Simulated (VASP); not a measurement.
Write the native input for VASP 6.6.1 that does the following.

| Quantity | Value |
| --- | --- |
| Task | single point |
| Functional | PBEsol |
| Potentials or basis | VASP PAW PBE potentials, release 64 (Cs_sv, Sn_d, F) |
| Cutoff | 520 eV |
| k mesh | 4 × 4 × 4 |
| Occupations | gaussian, width 0.05 eV |
| Spin | no spin polarisation |
| Dipole correction | no |
| Further INCAR settings | ALGO = Fast; EDIFF = 1e-06; NBANDS = 30 |

The structure of CsSnF3 lies in POSCAR:

```
CsSnF3
1.0
    4.6600000000      0.0000000000      0.0000000000
    0.0000000000      4.6600000000      0.0000000000
    0.0000000000      0.0000000000      4.6600000000
Cs Sn F
1 1 3
Direct
    0.0000000000      0.0000000000      0.0000000000
    0.5000000000      0.5000000000      0.5000000000
    0.5000000000      0.5000000000      0.0000000000
    0.5000000000      0.0000000000      0.5000000000
    0.0000000000      0.5000000000      0.5000000000
```

The cell comes from a database or a generator and needn't be the stable form of this composition.

One way to write it, as run:

INCAR

```
PREC = Accurate ; ENCUT = 520
EDIFF = 1E-6 ; ISMEAR = 0
SIGMA = 0.05 ; LREAL = False
LASPH = True ; NELM = 60
ALGO = Fast ; ISIF = 2
LWAVE = False ; LCHARG = False
GGA = PS ; NBANDS = 30
```

KPOINTS

```
Automatic mesh
0
Gamma
  4 4 4
```

Potentials or basis: VASP PAW PBE potentials, release 64 (Cs_sv, Sn_d, F).

The run is started by

```console
$ cat potpaw_PBE.64/Cs_sv/POTCAR potpaw_PBE.64/Sn_d/POTCAR potpaw_PBE.64/F/POTCAR > POTCAR
$ mpirun -np 1 vasp_std > vasp.out
```

Results of the run:

* Pressure: 1.8 GPa
* Band gap on the k mesh: 1.15 eV, direct

Caveat: the PAW data sets were made with another functional, which shifts forces and pressure a little; spin-orbit coupling is left out, which moves the levels of the heavy elements.

It took 32 s on 1 thread of Intel(R) Xeon(R) Platinum 8559C (Emerald Rapids), on a shared host, peak memory 0.2 GiB.
